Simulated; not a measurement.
All numbers below come from DFT PBE, scalar-relativistic, plane waves, PAW. All cells share a 420 eV cutoff and Γ-centred k meshes spaced at most about 0.3 Å⁻¹ (about 0.25 or finer for metals, 2π included). No spin polarisation.

Temperature and zero-point effects are left out.

Two relaxed structures of CaZr3N2:

A. Space group R-3m (No. 166), trigonal, a = 7.103 Å, c = 8.492 Å. Around Ca lie 2 N at 2.40 Å and 12 Zr at 3.50–3.55 Å; around Zr lie 2 N at 2.10 Å, 4 Ca at 3.50–3.55 Å and 8 Zr at 3.50–3.55 Å; N is surrounded by 3 Zr at 2.10 Å and 1 Ca at 2.40 Å.

B. Space group P6/mmm (No. 191), hexagonal, a = 7.088 Å, c = 3.288 Å. Ca is surrounded by 2 Ca at 3.29 Å, 6 Zr at 3.54 Å and 6 N at 4.09 Å; Zr has 2 N at 2.05 Å, 2 Zr at 3.29 Å, 2 Ca at 3.54 Å and 4 Zr at 3.54 Å; N is surrounded by 3 Zr at 2.05 Å, 2 N at 3.29 Å, 6 Zr at 3.87 Å, 3 Ca at 4.09 Å and 3 N at 4.09 Å.

**Question.** Which would you expect to be lower, and how large is the difference?

**Answer.** A is lower, by 0.40 eV/atom. A has space group R-3m (No. 166), 20.6 Å³/atom and no gap on its mesh; B has space group P6/mmm (No. 191), 23.8 Å³/atom and no gap. Counting N atoms around Ca and Zr (those within 1.25 times the shortest such distance or 1.15 times the sum of covalent radii, 1.27 where that leaves under three; the shortest distance is added where it exceeds 1.18 times the sum of covalent radii), A has Ca 2, Zr 2 and B has Ca 6 from 4.1 Å, Zr 2. The denser one is the lower, and pressure would at first widen the difference. Both come from invented guesses. The lowest form computed isn't among them: it has space group P6/mmm (No. 191), 17.0 Å³/atom and lies 120 meV/atom below the best shown.

Cells relaxed within their symmetry can be saddle points. Some candidate types were left out of the draw beforehand, so a known form may be missing.
